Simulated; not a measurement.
Theory: DFT PBE, scalar-relativistic, plane waves, PAW. All cells share a 420 eV cutoff and Γ-centred k meshes spaced at most about 0.3 Å⁻¹ (about 0.25 or finer for metals, 2π included). No spin polarisation.

Temperature and zero-point effects are left out.

Two forms of GaAg₂SbS were relaxed alike.

A.

```cif
data_structure
_symmetry_space_group_name_H-M 'P4mm'
_symmetry_Int_Tables_number 99
_cell_length_a 4.0987
_cell_length_b 4.0987
_cell_length_c 6.9380
_cell_angle_alpha 90.000
_cell_angle_beta 90.000
_cell_angle_gamma 90.000
_cell_volume 116.55
loop_
_atom_site_label
_atom_site_type_symbol
_atom_site_symmetry_multiplicity
_atom_site_Wyckoff_symbol
_atom_site_fract_x
_atom_site_fract_y
_atom_site_fract_z
_atom_site_occupancy
Ga1 Ga 1 b 0.50000 0.50000 0.63756 1
Ag1 Ag 2 c 0.00000 0.50000 0.07738 1
Sb1 Sb 1 a 0.00000 0.00000 0.76238 1
S1 S 1 b 0.50000 0.50000 0.30078 1
```

B.

```cif
data_structure
_symmetry_space_group_name_H-M 'P3m1'
_symmetry_Int_Tables_number 156
_cell_length_a 3.5252
_cell_length_b 3.5252
_cell_length_c 9.7776
_cell_angle_alpha 90.000
_cell_angle_beta 90.000
_cell_angle_gamma 120.000
_cell_volume 105.23
loop_
_atom_site_label
_atom_site_type_symbol
_atom_site_symmetry_multiplicity
_atom_site_Wyckoff_symbol
_atom_site_fract_x
_atom_site_fract_y
_atom_site_fract_z
_atom_site_occupancy
Ga1 Ga 1 a 0.00000 0.00000 0.57026 1
Ag1 Ag 1 b 0.33333 0.66667 0.77897 1
Ag2 Ag 1 a 0.00000 0.00000 0.21768 1
Sb1 Sb 1 c 0.66667 0.33333 0.00448 1
S1 S 1 b 0.33333 0.66667 0.42862 1
```

Question: Which form is favoured at zero pressure, and by what margin per atom?

Answer: They are level within the accuracy (under 1 meV/atom apart). A has space group P4mm (No. 99), 23.3 Å³/atom and no gap on its mesh; B has space group P3m1 (No. 156), 21.0 Å³/atom and no gap. Counting S or Sb atoms around Ag and Ga (for each partner element, those within 1.25 times its shortest distance or 1.15 times the sum of covalent radii, where it is the nearest in units of that sum or under 1.3; a slash parts the counts of unlike sites), A has Ga 5, Ag 4 and B has Ga 3, Ag 3/6. In A, Ga has 1 S at 2.34 Å and 4 Sb at 3.02 Å; around Ag lie 2 S at 2.57 Å, 4 Ag at 2.90 Å and 2 Sb at 3.00 Å; Sb is surrounded by 4 Ag at 3.00 Å and 4 Ga at 3.02 Å; S has 1 Ga at 2.34 Å and 4 Ag at 2.57 Å. In B, around Ga lie 3 S at 2.46 Å, 3 Ag at 2.88 Å and 1 Ag at 3.45 Å; Ag on its first site is surrounded by 3 Ga at 2.88 Å, 3 Sb at 3.00 Å, 1 S at 3.43 Å and 6 Ag at 3.53 Å; Sb is surrounded by 6 Ag at 2.91–3.00 Å and 6 Sb at 3.53 Å; around S lie 3 Ga at 2.46 Å, 3 Ag at 2.90 Å and 1 Ag at 3.43 Å; 1 more site not described. Both come from invented guesses. The lowest form computed isn't among them: it has space group Cm (No. 8), 22.2 Å³/atom and lies 29 meV/atom below the best shown.

For metals, differences of a few meV/atom aren't resolved. These runs have no spin–orbit coupling, which can matter for Sb. Cells relaxed within their symmetry can be saddle points. Some candidate types were left out of the draw beforehand, so a known form may be missing.
